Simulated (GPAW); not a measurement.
NbW:

```xyz
2
Lattice="0.0000 2.6733 2.6733 2.6733 0.0000 2.6733 2.6733 2.6733 0.0000" Properties=species:S:1:pos:R:3 pbc="T T T"
Nb    0.0000    0.0000    0.0000
W     2.6733    2.6733    2.6733
```

The cell was built by a generator and needn't be a form met in nature.

```yaml
Program: GPAW 26.7.0
Task: relaxation of cell and atoms
Functional: SCAN
Potentials_or_basis: GPAW PAW data sets (gpaw-data 1.2.1)
Cutoff: 600 eV
Basis: pw
k_mesh: 6 × 6 × 6
Occupations: fermi-dirac, width 0.05 eV
Spin: no spin polarisation
```

At the start: pressure -3.5 GPa; volume 19.10 Å³/atom.

Where does the relaxation end?

Over 3 steps the energy falls by 3.9 meV/atom and the volume is 18.70 Å³/atom (-2.1 %); space group Fm-3m (No. 225, to 0.05 Å).

Step by step:
| step | energy change (eV) | largest force (eV/Å) | pressure (GPa) | volume (Å³) |
| --- | --- | --- | --- | --- |
| 1 | 0.0000 | 0.0000 | -3.52 | 38.21 |
| 2 | -0.0054 | 0.0000 | -2.04 | 37.87 |
| 3 | -0.0078 | 0.0000 | 0.02 | 37.41 |

Final structure:
```
Nb W
1.0
     0.00000    2.65451    2.65451
     2.65451    0.00000    2.65451
     2.65451    2.65451    0.00000
Nb W
1 1
Direct
  0.00000 0.00000 0.00000
  0.50000 0.50000 0.50000
```

Caveat: the real-space grid changes only in steps as the cell moves; the PAW data sets were made with another functional, which shifts forces and pressure a little.

Run time: the SCAN cell relaxation behind this (2 atoms in its input) needed 2.8 min (wall time) on one thread of Arm Neoverse V2. The host was shared with other jobs.
